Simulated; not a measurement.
Coordination and Ta-181 quadrupole coupling in Ta5N6 under strain

Cell: a COD entry, relaxed with PBE at fixed cell and then changed (z stretched by 3 %, ions relaxed).

```yaml
crystal:
  lattice:
    - [5.17600, 0.00000, 0.00000]
    - [-2.58800, 4.48255, 0.00000]
    - [0.00000, 0.00000, 10.66359]
  atoms:
    - { symbol: Ta, position: [0.33333, 0.66667, 0.00000] }
    - { symbol: Ta, position: [0.66667, 0.33333, 0.50000] }
    - { symbol: Ta, position: [0.66667, 0.33333, 0.00000] }
    - { symbol: Ta, position: [0.33333, 0.66667, 0.50000] }
    - { symbol: Ta, position: [0.32481, 0.00000, 0.25000] }
    - { symbol: Ta, position: [0.32481, 0.32481, 0.75000] }
    - { symbol: Ta, position: [0.00000, 0.32481, 0.25000] }
    - { symbol: Ta, position: [0.67519, 0.00000, 0.75000] }
    - { symbol: Ta, position: [0.67519, 0.67519, 0.25000] }
    - { symbol: Ta, position: [0.00000, 0.67519, 0.75000] }
    - { symbol: N, position: [0.34061, 0.00000, 0.62256] }
    - { symbol: N, position: [0.34061, 0.34061, 0.12256] }
    - { symbol: N, position: [0.00000, 0.34061, 0.62256] }
    - { symbol: N, position: [0.65939, 0.00000, 0.12256] }
    - { symbol: N, position: [0.65939, 0.65939, 0.62256] }
    - { symbol: N, position: [0.00000, 0.65939, 0.12256] }
    - { symbol: N, position: [0.00000, 0.65939, 0.37744] }
    - { symbol: N, position: [0.65939, 0.65939, 0.87744] }
    - { symbol: N, position: [0.65939, 0.00000, 0.37744] }
    - { symbol: N, position: [0.00000, 0.34061, 0.87744] }
    - { symbol: N, position: [0.34061, 0.34061, 0.37744] }
    - { symbol: N, position: [0.34061, 0.00000, 0.87744] }
```

Sites (sets of like atoms) are named by element and the number of their first atom in this list.

Computed with an electronic-structure code: DFT, PBE, plane waves and PAW, scalar-relativistic, 420 eV cutoff, Γ-centred 8×8×4 k-points, Fermi–Dirac smearing 0.05 eV.

Q(Ta-181) = 3170 mb.

(1) Order the Ta environments from the weakest to the strongest quadrupole coupling.
A. Ta1: 6 N at 2.15 Å
B. Ta5: 6 N at 2.19–2.20 Å

Answers

(1) A (274 MHz, η = 0.00), B (915 MHz, η = 0.15).

An axis of threefold or higher order runs through Ta1, so V_zz lies along it and η is zero.

With no gap above 0.1 eV, as in a metal, the gradients converge slowly in k; expect changes of a tenth or more on a denser mesh. Without spin–orbit coupling the gradients at and beside Ta can be off by some per cent, at some sites by more. With these PAW files V_zz is typically within 2 to 3 % of all-electron values, but misses above 10 % occur on Ta.

Cost: the run behind this (22 atoms in its input) took 19 s on 4 threads of AMD EPYC 9R45 (Zen 5), with a peak memory of 1.4 GiB. Launch command: `dft run input.yaml --threads 4 --pin off --max-ram 8192MiB --backend cpu --events-out ev --progress --plain --runs-dir out`. The host was shared with other jobs. The program was a development build.
